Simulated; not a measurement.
Static calculation, NiF2

System: NiF$_{2}$, 6 atoms in the cell.

Input (lattice in Å, positions in fractions of it; a bare `kind: paw` takes the build's default datasets)
```yaml
crystal:
  lattice:
    - [4.65, 0, 0]
    - [0, 4.65, 0]
    - [0, 0, 3.084]
  atoms:
    - { symbol: Ni, position: [0, 0, 0], spin: 2 }
    - { symbol: Ni, position: [0.5, 0.5, 0.5], spin: -2 }
    - { symbol: F, position: [0.304, 0.304, 0] }
    - { symbol: F, position: [0.696, 0.696, 0] }
    - { symbol: F, position: [0.804, 0.196, 0.5] }
    - { symbol: F, position: [0.196, 0.804, 0.5] }
kpoints:
  mp_grid: { grid: [4, 4, 6] }
hamiltonian:
  xc: pbe
  pseudopotentials: { kind: paw }
scf:
  occupations: { method: fermi_dirac, width: 0.05 }
output:
  forces: true
  stress: true
  eigenvalues: true
magnetization:
  spin_polarized: true
```

Computed with PBE, plane waves, PAW datasets (generated soft set 1).

What the run gave

```yaml
Plane-wave_cutoff_used: 420 eV
Pressure: 40.5 kbar
Largest_force: 0.081 eV/Å on F3 and F4 and F5 and F6
Net_moment: 0.00 μB
Gap_on_the_mesh: 1.38 eV
Valence_electrons: 64
Irreducible_k-points: 28
CPU_time: of the order of 21 core-seconds on a shared host
```

```
atom  Fx (eV/Å)  Fy (eV/Å)  Fz (eV/Å)  moment (μB)
 Ni1      0.000      0.000      0.000         1.60
 Ni2      0.000      0.000      0.000        -1.60
  F3     -0.057     -0.057      0.000        -0.04
  F4      0.057      0.057      0.000        -0.04
  F5     -0.057      0.057      0.000         0.04
  F6      0.057     -0.057      0.000         0.04
```
Site moments are counted near each atom and needn't add up to the net moment.

Stress tensor in GPa, compression positive:
```
4.11 0.00 0.00
0.00 4.11 0.00
0.00 0.00 3.94
```

The stress includes the program's correction for the finite plane-wave basis.

A gap read on the mesh is an upper bound of this method's gap, since the mesh can miss a band edge. The k-mesh is modest, so these values aren't fully converged in k. One magnetic order was tried; another may lie lower. Semilocal functionals give gaps that mostly lie well below measured ones.
